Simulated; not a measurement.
Method: DFT PBE, scalar-relativistic, plane waves, PAW. Settings: cutoff 420 eV, Γ-centred meshes spaced at most about 0.3 Å⁻¹, and about 0.25 Å⁻¹ or finer for metals (2π included), Gaussian smearing. No spin polarisation.

Temperature and zero-point effects are left out.

Compare these two cells of RbSi2, each relaxed at this level.

A.

```
CELL_PARAMETERS angstrom
0.00000 4.06912 4.06912
4.06912 0.00000 4.06912
4.06912 4.06912 0.00000
ATOMIC_POSITIONS crystal
Rb 0.50000 0.50000 0.50000
Rb 0.75000 0.75000 0.75000
Si 0.12500 0.12500 0.12500
Si 0.62500 0.12500 0.12500
Si 0.12500 0.12500 0.62500
Si 0.12500 0.62500 0.12500
```

B.

```
CELL_PARAMETERS angstrom
1.97830 1.14217 6.24950
-1.97830 1.14217 6.24950
0.00000 -2.28434 6.24950
ATOMIC_POSITIONS crystal
Rb 0.00447 0.00447 0.00447
Si 0.81337 0.81337 0.81337
Si 0.51546 0.51546 0.51546
```

Question: Which would you expect to be lower, and how large is the difference?

Answer: B is lower, by 0.35 eV/atom. A has the cubic Laves (C15) type, space group Fd-3m (No. 227), 22.5 Å³/atom and no gap on its mesh; B has space group R3m (No. 160), 28.2 Å³/atom and no gap. Counting Si atoms around Rb (those within 1.25 times the shortest such distance or 1.15 times the sum of covalent radii), A has Rb 12 and B has Rb 10. B holds Si–Si nets (shortest 2.38 Å); in A the shortest Si–Si distance is 2.88 Å. The lower one is the more open, so pressure narrows the difference. Even the lower one lies +0.09 eV/atom against the reference forms of the elements (uncorrected), so neither is stable at this level. In A, Rb is surrounded by 12 Si at 3.37 Å and 4 Rb at 3.52 Å; Si is surrounded by 6 Si at 2.88 Å and 6 Rb at 3.37 Å. In B, Rb is surrounded by 7 Si at 3.51–3.71 Å, 6 Rb at 3.96 Å and 3 Si at 4.04 Å; Si on its first site has 3 Si at 2.38 Å and 4 Rb at 3.51–3.58 Å; Si on its second site is surrounded by 3 Si at 2.38 Å, 3 Rb at 3.71 Å, 6 Si at 3.96 Å and 3 Rb at 4.04 Å. Both come from invented guesses. The lowest form computed isn't among them: it has space group P-3m1 (No. 164), 27.5 Å³/atom and lies 30 meV/atom below the best shown.

Cells relaxed within their symmetry can be saddle points. Some candidate types were left out of the draw beforehand, so a known form may be missing.
